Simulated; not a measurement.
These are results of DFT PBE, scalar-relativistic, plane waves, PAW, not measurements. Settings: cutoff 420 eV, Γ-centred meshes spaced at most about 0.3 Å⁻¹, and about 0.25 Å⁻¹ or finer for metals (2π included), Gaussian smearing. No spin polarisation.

Temperature and zero-point effects are left out.

Task: Order these relaxed structures of TaH by energy, lowest first, with the energy over the lowest of them.
1.

```
Ta H
1.0
     2.87932    0.00000    0.00000
    -1.43966    2.49356    0.00000
     0.00000    0.00000    3.65493
Ta H
1 1
Direct
  0.00000 0.00000 0.50000
  0.00000 0.00000 0.00000
```

2.

```
Ta H
1.0
     0.00000    2.20888    2.20888
     2.20888    0.00000    2.20888
     2.20888    2.20888    0.00000
Ta H
1 1
Cartesian
  3.3133 3.3133 3.3133
  2.2089 2.2089 2.2089
```

3.

```
Ta H
1.0
     3.38786    0.00000    0.00000
     0.00000    3.38786    0.00000
     0.00000    0.00000    3.61866
Ta H
2 2
Direct
  0.00000 0.50000 0.26440
  0.50000 0.00000 0.73560
  0.00000 0.00000 0.00000
  0.50000 0.50000 0.00000
```

Result: 3 (0 meV/atom), 2 (117 meV/atom), 1 (859 meV/atom). Forms: cell 3 litharge type, P4/nmm; cell 2 zinc blende type, F-43m; cell 1 P6/mmm. Counting H atoms around Ta (those within 1.25 times the shortest such distance or 1.15 times the sum of covalent radii, 1.27 where that leaves under three): cell 3 has Ta 4; cell 2 has Ta 4; cell 1 has Ta 2. All come from invented guesses. The lowest form computed isn't among them: it has space group Cccm (No. 66), 10.3 Å³/atom and lies 14 meV/atom below the best shown.

These runs have no spin–orbit coupling, which can matter for Ta. With hydrogen, zero-point motion can shift such differences by 10 meV/atom or more. Cells relaxed within their symmetry can be saddle points. Some types were kept out of the candidates beforehand, so the set may lack a known form.
